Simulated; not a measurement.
## BeZn$_{5}$Te$_{6}$ (P-4m2) at 3 levels of theory

One geometry, relaxed with PBE; plane waves with PAW potentials, scalar-relativistic. No spin polarisation. Gaps are the least over mesh and band path; pressure is positive in compression.

```xyz
12
Lattice="4.3034 0.0000 0.0000 0.0000 4.3034 0.0000 0.0000 0.0000 18.3426" Properties=species:S:1:pos:R:3 pbc="T T T"
Be    0.0000    0.0000    0.0000
Zn    2.1517    2.1517    2.8977
Zn    0.0000    0.0000    6.0337
Zn    2.1517    2.1517    9.1713
Zn    0.0000    0.0000   12.3090
Zn    2.1517    2.1517   15.4449
Te    2.1517    0.0000    1.3166
Te    0.0000    2.1517    4.4648
Te    2.1517    0.0000    7.6024
Te    0.0000    2.1517   10.7402
Te    2.1517    0.0000   13.8779
Te    0.0000    2.1517   17.0260
```

| level | cutoff (eV) | k mesh | gap (eV) | pressure (GPa) |
| --- | --- | --- | --- | --- |
| PBE | 420 | 6×6×2 | 1.35 | 0.0 |
| r2SCAN | 500 | 6×6×2 | 1.90 | -1.3 |
| LDA | 420 | 6×6×2 | 1.13 | -4.0 |

Spin-orbit coupling matters for the bands of heavy elements and is left out.

The cell was found from a structure generator's guess, not taken from experiment.

Wall times with 12 atoms in the input, where recorded: PBE cell relaxation, 2.2 min; PBE single point, 2.9 min; LDA single point, 2.9 min; r2SCAN single point, 4.5 min. They ran on one thread of AMD EPYC 9R45 (Zen 5). This isn't a like-for-like benchmark. The hosts were shared with other jobs. The program was a development build.
